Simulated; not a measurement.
# Al12SiP11, a cell with a point defect

```yaml
crystal:
  lattice:
    - [0.00000, 5.42076, 5.42076]
    - [5.42076, 0.00000, 5.42076]
    - [8.13114, 8.13114, 0.00000]
  atoms:
    - { symbol: Al, position: [0.00000, 0.00000, 0.00000] }
    - { symbol: Al, position: [0.00000, 0.00000, 0.33333] }
    - { symbol: Al, position: [0.00000, 0.00000, 0.66667] }
    - { symbol: Al, position: [0.00000, 0.50000, 0.00000] }
    - { symbol: Al, position: [0.00000, 0.50000, 0.33333] }
    - { symbol: Al, position: [0.00889, 0.49704, 0.66469] }
    - { symbol: Al, position: [0.50000, 0.00000, 0.00000] }
    - { symbol: Al, position: [0.50000, 0.00000, 0.33333] }
    - { symbol: Al, position: [0.49704, 0.00889, 0.66469] }
    - { symbol: Al, position: [0.49704, 0.49704, 0.00593] }
    - { symbol: Al, position: [0.50000, 0.50000, 0.33333] }
    - { symbol: Al, position: [0.49704, 0.49704, 0.66469] }
    - { symbol: P, position: [0.12500, 0.12500, 0.08333] }
    - { symbol: P, position: [0.12500, 0.12500, 0.41667] }
    - { symbol: P, position: [0.12500, 0.12500, 0.75000] }
    - { symbol: P, position: [0.12500, 0.62500, 0.08333] }
    - { symbol: P, position: [0.12500, 0.62500, 0.41667] }
    - { symbol: P, position: [0.12500, 0.62500, 0.75000] }
    - { symbol: P, position: [0.62500, 0.12500, 0.08333] }
    - { symbol: P, position: [0.62500, 0.12500, 0.41667] }
    - { symbol: P, position: [0.62500, 0.12500, 0.75000] }
    - { symbol: P, position: [0.62500, 0.62500, 0.08333] }
    - { symbol: P, position: [0.62500, 0.62500, 0.41667] }
    - { symbol: Si, position: [0.62500, 0.62500, 0.75000] }
```

Level: r2SCAN, collinear spin; 500 eV; 3×3×2 (shifted by 0.5, 0.5, 0.5 steps) mesh; fermi-dirac occupations (width 0.0156 eV); the program, fixed geometry.

No atom carries over 0.3 μB, and the net moment is 0.55 μB a cell; the state need not be the lowest.

Question: What is the formation energy?

Answer: -0.61 eV an atom against the elements' usual phases (free molecules for gases, crystals otherwise, with no correction for O₂ or N₂), so it is bound against them; other compounds may still compete. Relaxing would lower it.

Question: How is the charge shared?

Answer: Bader charges in e: Al +2.12 to +2.20, Si -2.07, P -2.20 to -2.15. In the mean Al gives up most and P takes most.

Question: Is there a gap?

Answer: It is a metal, with about 5.6 states/eV a cell as the mean within 0.25 eV of the Fermi level, mostly P p (40 %), Si p (35 %) and Al p (21 %).

Question: Which atom feels the largest force, and which way?

Answer: The largest is on Si24: 0.37 eV/Å, components (0.14, 0.14, -0.32). It makes 87° with the line to a nearest neighbour, Al12 at 2.40 Å.

Question: Is the cell too large or too small?

Answer: The pressure is 4.2 GPa (compression positive), so with the atoms held at these fractions the cell would first expand.

Origin: a cell with a point defect, so it need not be a known compound. Caveats: the k mesh is coarse if the cell is a metal.

The run behind this (24 atoms in its input) took 1.9 min (wall time) on 4 threads (processor not recorded). The program was a development build.
